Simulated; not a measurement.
These are results of DFT PBE, scalar-relativistic, plane waves, PAW, not measurements. All cells share a 420 eV cutoff and Γ-centred k meshes spaced at most about 0.3 Å⁻¹ (about 0.25 or finer for metals, 2π included). Collinear spin in cells that started with moments and kept them past the coarse steps, no spin elsewhere.

Temperature and zero-point effects are left out. All come from trial cells, and lower structures may exist.

Question: These unrelaxed guesses for Sc₂TaO₂ are each relaxed within their symmetry. Order them by the energy at which they end, lowest first.
A.

```
Sc Ta O
1.0
     3.81354    0.00000    0.00000
    -1.90677    3.30262    0.00000
     0.00000    0.00000    6.26510
Sc Ta O
2 1 2
Direct
  0.33333 0.66667 0.63420
  0.66667 0.33333 0.36580
  0.00000 0.00000 0.00000
  0.33333 0.66667 0.25070
  0.66667 0.33333 0.74930
```

B.

```
Sc Ta O
1.0
     4.74345    0.00000    0.00000
    -2.37173    4.10795    0.00000
     0.00000    0.00000    4.47551
Sc Ta O
2 1 2
Direct
  0.33333 0.66667 0.28208
  0.66667 0.33333 0.28208
  0.00000 0.00000 0.81212
  0.33333 0.66667 0.73579
  0.66667 0.33333 0.73579
```

C.

```
Sc Ta O
1.0
    -1.92363    1.92363    4.76979
     1.92363   -1.92363    4.76979
     1.92363    1.92363   -4.76979
Sc Ta O
2 1 2
Direct
  0.75000 0.25000 0.50000
  0.25000 0.75000 0.50000
  0.00000 0.00000 0.00000
  0.62662 0.62662 0.00000
  0.37338 0.37338 0.00000
```

D.

```
Sc Ta O
1.0
    -1.96203    1.96203    4.52367
     1.96203   -1.96203    4.52367
     1.96203    1.96203   -4.52367
Sc Ta O
2 1 2
Direct
  0.37003 0.37003 0.00000
  0.62997 0.62997 0.00000
  0.00000 0.00000 0.00000
  0.25000 0.75000 0.50000
  0.75000 0.25000 0.50000
```

Answer: D (ends in I4/mmm, 0 meV/atom), C (ends in I4/mmm, 84 meV/atom), A (ends in P-3m1, 104 meV/atom), B (ends in P6/mmm, 0.61 eV/atom).

These runs have no spin–orbit coupling, which can matter for Ta. In I4/mmm at 17.3 Å³/atom, P-3m1, P6/mmm an odd number of electrons in the primitive cell allows no gap without spin; a larger cell or a magnetic state could open one. A magnetic state wasn't ruled out in cells without spin, among them I4/mmm at 17.3 Å³/atom. Another magnetic order may lie lower. Cells relaxed within their symmetry can be saddle points. Some types were kept out of the candidates beforehand, so the set may lack a known form.

Time and hardware: 4 of the runs behind this (PBE cell relaxation; inputs of 5 atoms) needed 2.5 to 15 min of wall time each, on one thread of Intel Xeon at 2.5 GHz (Skylake/Cascade Lake). Launch command: `dft run input.yaml --threads 1 --pin off --max-ram 2560MiB --backend cpu --events-out ev --progress --plain --runs-dir out`. The hosts were shared, so the times are rough. The program was a development build.
